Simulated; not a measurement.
# YbPd (CsCl type): zero-pressure volume and bulk modulus with rPW86-PBE + rVV10

The task here is to estimate one member of a computed series from the others.

Computed with an electronic-structure code (DFT rPW86-PBE + rVV10, scalar-relativistic, plane waves, PAW, unless a step's input says otherwise).

1 further run of the same task is left out (it didn't finish).

## The system as given

It takes space group Pm-3m (No. 221, cubic). Conventional cell: a = 3.447 Å, b = 3.447 Å, c = 3.447 Å, α = 90.00°, β = 90.00°, γ = 90.00°. Yb (site symmetry m-3m) has 8 Pd at 2.99 Å as nearest neighbours. Pd (site symmetry m-3m) is surrounded by 8 Yb at 2.99 Å.

Structure file:

```xyz
2
Lattice="3.4470 0.0000 0.0000 0.0000 3.4470 0.0000 0.0000 0.0000 3.4470" Properties=species:S:1:pos:R:3 pbc="T T T"
Yb    0.0000    0.0000    0.0000
Pd    1.7235    1.7235    1.7235
```

An earlier run on this cell at PBE gave 3.93 GPa at 20.478 Å³/atom (8×8×8 mesh), metallic. The cell is compressed at this level.

Set-up of the first run:

input.yaml

```yaml
crystal:
  lattice:
    - [3.4470001228, 0.0, 0.0]
    - [0.0, 3.4470001228, 0.0]
    - [0.0, 0.0, 3.4470001228]
  atoms:
    - { symbol: Yb, position: [0.0, 0.0, 0.0] }
    - { symbol: Pd, position: [0.5, 0.5, 0.5] }
basis:
  ecutwfc: 420
  ecutrho_ratio: 4
kpoints:
  mp_grid: { grid: [8, 8, 8] }
hamiltonian:
  xc: { exchange: rpw86, correlation: pbe }
  dispersion: rvv10
scf:
  occupations: { method: gaussian, width: 0.05 }
output:
  forces: true
  stress: true
  eigenvalues: true
```

Run with:

```
$ dft run input.yaml --threads 4 --pin off --max-ram 6144MiB --backend cpu --events-out ev --progress --plain --runs-dir out
```

Among the steps run: At the given cell; Stepping to 21.063 Å³/atom; Stepping to 21.581 Å³/atom; Volume × 0.98 of the new zero; Volume × 1.02 of the new zero; Volume × 0.96 of the new zero; Volume × 1.04 of the new zero.

One table of the session follows, with a row left open; its other results are not shown here.

It belongs to the step «Energy and pressure against volume». 

| volume (Å³/atom) | energy (meV/atom) | pressure (GPa) |
| --- | --- | --- |
| 20.718 | 8.16 | 3.25 |
| 21.150 | 1.90 | 1.53 |
| 21.581 | 0.00 | -0.01 |
| 22.013 | ? | ? |
| 22.444 | 7.59 | -2.61 |

Estimate the missing values for volume (Å³/atom) = 22.013.

Worked estimate for «energy (meV/atom)». A straight line through the neighbours (21.581, 0.00) and (22.444, 7.59) gives 0.00 + (7.59 − 0.00) × (22.013 − 21.581) / (22.444 − 21.581) = 3.80; a parabola fitted to 3 rows on both sides gives 1.90.

As computed: energy (meV/atom): 2.03; pressure (GPa): -1.40. In «energy (meV/atom)» the line misses by +1.77 and the parabola by -0.13.

Timing: 8 of the runs behind this (inputs of 2 atoms) took 0.68 to 1 s of wall time each (median 0.92 s), on 4 threads of Arm Neoverse V2. Of these: PBE single point, 0.68 s. The hosts were shared, and the program was a development build.
